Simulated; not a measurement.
CaTiO3, SrTiO3, BaTiO3: one prototype (cubic perovskite), with Ca, Sr, Ba on the same site. Each was relaxed with r2SCAN, and the gaps are read on those cells (d direct, i indirect). Simulated, non-magnetic, generated structures, which need not be known phases.

Task: Order them by the HSE06 gap, smallest first (an overlap counts as negative).
A. BaTiO3
B. SrTiO3
C. CaTiO3

Result: A (3.21 eV), B (3.32 eV), C (3.39 eV).

Task: And by the lattice length a, shortest first.
A. CaTiO3
B. BaTiO3
C. SrTiO3

Result: A (3.852 Å), C (3.907 Å), B (3.994 Å).

Task: And by the mean ε∞ (r2SCAN), smallest first.
A. SrTiO3
B. CaTiO3
C. BaTiO3

Result: B (5.6), A (5.6), C (6.0).

Spin-orbit coupling is left out.

The meshes of the hybrids are coarse, so their gaps aren't converged to the digits shown.

Time and hardware: 20 timed runs behind this took 0.98 to 53 s of wall time each (median 9.1 s), on 2 to 4 threads of various AMD EPYC, Arm Neoverse and Intel Xeon processors, plus one NVIDIA H100 GPU for one of the runs. Shared hosts; development build.
